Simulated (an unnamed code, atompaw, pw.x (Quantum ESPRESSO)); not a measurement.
# pw.x on bcc Be: one setting changed

Potential: PAW, atompaw 4.2.0.5, LDA (PW92); core [He], reference 2s2 2p0; waves: 2s (bound): rc 2.70 bohr; 2s channel at 2.55 Ry: rc 1.75 bohr; 2p (bound, empty): rc 2.70 bohr; 2p channel at 4.6 Ry: rc 2.70 bohr; 3d channel at -0.1 Ry: rc 2.70 bohr; 3d channel at 2.4 Ry: rc 2.70 bohr; local part: troulliermartins scheme with l = 3 at 0.5 Ry, radius 2.50 bohr; core correction: smooth core density matched at 2.20 bohr; augmentation: sinc compensation charge, radius 2.05 bohr; PAW radius 2.70 bohr; waves and projectors: custom rrkj gramschmidtortho.

The reference run (k-mesh 18³, cutoffs 40/400 Ry, Fermi–Dirac 0.01 Ry, mixing_beta 0.4, conv_thr 1e-9, no spin) gives -2.07 GPa at 7.463 Å³/atom, where all-electron LAPW gives -0.13 GPa. This run, with its own iteration cap, changes smearing to box, a wrong or extreme entry chosen on purpose.

```
&control
  calculation='scf', prefix='x', pseudo_dir='./', outdir='./tmp', tstress=.true., disk_io='none'
/
&system
  ibrav=0, nat=1, ntyp=1, ecutwfc=40, ecutrho=400, nbnd=8,
  occupations='smearing', smearing='box', degauss=0.01
/
&electrons
  conv_thr=1e-09, mixing_beta=0.4, electron_maxstep=70
/
ATOMIC_SPECIES
Be 1.0 Be.UPF
CELL_PARAMETERS angstrom
  -1.23107492 1.23107492 1.23107492
  1.23107492 -1.23107492 1.23107492
  1.23107492 1.23107492 -1.23107492
ATOMIC_POSITIONS crystal
Be 0.0000 0.0000 0.0000
K_POINTS automatic
18 18 18 0 0 0
```

```bash
pw.x < Be.scf.in > Be.scf.out
```

How does the run end?

It stops with "set_occupations: smearing box unknown".

```
Error in routine  set_occupations (1):
      smearing box unknown
```

The run took about 0.5 s on one core of a shared host (Intel(R) Xeon(R) 6975P-C, 192 threads, 378 GiB, load 72).

The version of Quantum ESPRESSO was 7.5.
